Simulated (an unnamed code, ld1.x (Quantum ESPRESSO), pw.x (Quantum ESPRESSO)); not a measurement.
## Equation-of-state test of one RRKJ potential (B (Z = 5))

boron (B), norm-conserving RRKJ (Kleinman–Bylander form), made with ld1.x (Quantum ESPRESSO) 7.5 (PBE, scalar-relativistic). Core [He], reference 2s2 2p1. Waves: 2p (bound): rc 2.50 bohr; 2s (bound): rc 1.20 bohr. Local part: the s channel. Core correction: none. rho0 = 0.005.

Crystal test: diamond B in pw.x 7.5, no spin, 11³ k-points, Fermi–Dirac smearing 0.01 Ry, cutoffs 70/280 Ry. The reference is all-electron LAPW (unnamed code) with the same functional, mesh and smearing; V0 and B0 come from Birch–Murnaghan fits to the pressures at five volumes. Errors are pseudo minus all-electron; Δ is the rms difference of the E(V) curves that follow from these fits, minima aligned, over ±6 % about the mean V0. Mesh and smearing are coarse, so the numbers serve the comparison and aren't converged zero-temperature values; the lattice is a test structure that the element need not adopt.

| V (Å³/atom) | P all-electron (GPa) | P pseudo (GPa) |
| --- | --- | --- |
| 7.899 | 10.02 | 2.20 |
| 8.107 | 4.78 | -2.14 |
| 8.315 | 0.11 | -6.01 |
| 8.523 | -4.05 | -9.48 |
| 8.731 | -7.77 | -12.58 |

All-electron: a0 = 4.053 Å (V0 = 8.32 Å³/atom), B0 = 175.9 GPa.

Pseudopotential: mean pressure error (GPa): -6.22; a0 (Å): 4.000; a0 error (%): -1.29; B0 error (%): -5.1; Δ (meV/atom): 12.1. The largest radius (2.50 bohr) exceeds half the bond length (1.66 bohr), so the spheres overlap, which is one possible source of error among others. This is a poor potential for the solid.

Task: At the middle volume, how do free energy and pressure move when the wave cutoff is lowered (ecutrho kept at four times it)?

Result:

```tsv
cutoff (Ry)	shift of F (meV/atom)	shift of P (GPa)
32	+21.8	+0.24
42	+17.5	-0.20
56	+5.7	-0.35
```

The run at the middle volume (56 k-points, 7 iterations) took about 4.2 s on one core of a shared host (Neoverse-V2, 96 threads, 742 GiB, load 43).
